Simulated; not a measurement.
Cu Kα1 powder pattern (kinematic, no thermal factors).
2θ (°) (relative intensity): 16.76 (8), 25.33 (8), 30.53 (100), 33.90 (10), 36.13 (9), 40.08 (6), 42.79 (9), 50.38 (37), 52.02 (21), 55.05 (2), 58.58 (15), 58.72 (2), 61.53 (25), 63.55 (7), 64.84 (1), 69.56 (4), 71.34 (2), 76.66 (6), 77.06 (2), 82.14 (11), 82.66 (6), 84.72 (5), 86.52 (3), 87.80 (2)

The pattern is computed from a structure relaxed with DFT PBE, scalar-relativistic, plane waves, PAW. No spin polarisation. Its elements are O, Ti, Zr.

Problem. Give the structure.

Solution. ZrTiO4.
Space group P-4m2 (No. 115). a = 3.513 Å, b = 3.513 Å, c = 5.284 Å, α = 90.00°, β = 90.00°, γ = 90.00°
```tsv
atom	site	symmetry	x	y	z
Zr	1c	-4m2	0.5000	0.5000	0.5000
Ti	1a	-4m2	0.0000	0.0000	0.0000
O	2g	2mm.	0.0000	0.5000	0.3124
O	2g	2mm.	0.0000	0.5000	0.8359
```

A pattern alone doesn't exclude other cells with like lines; this is the one computed.

Another cell of ZrTiO4 relaxed alike, in Cc, lies 115 meV/atom lower, so this cell isn't the stable form at this level.

The cell was found from a structure generator's guess, not taken from experiment.

Wall-clock times, where recorded: PBE cell relaxation (2 runs, 6 to 12 atoms), 27 to 79 s each; PBE single point (6 atoms), 66 s. They ran on one thread of Intel Xeon Platinum 8488C (Sapphire Rapids). Each time covers all that its run computed. The hosts were shared with other jobs. The program was a development build.
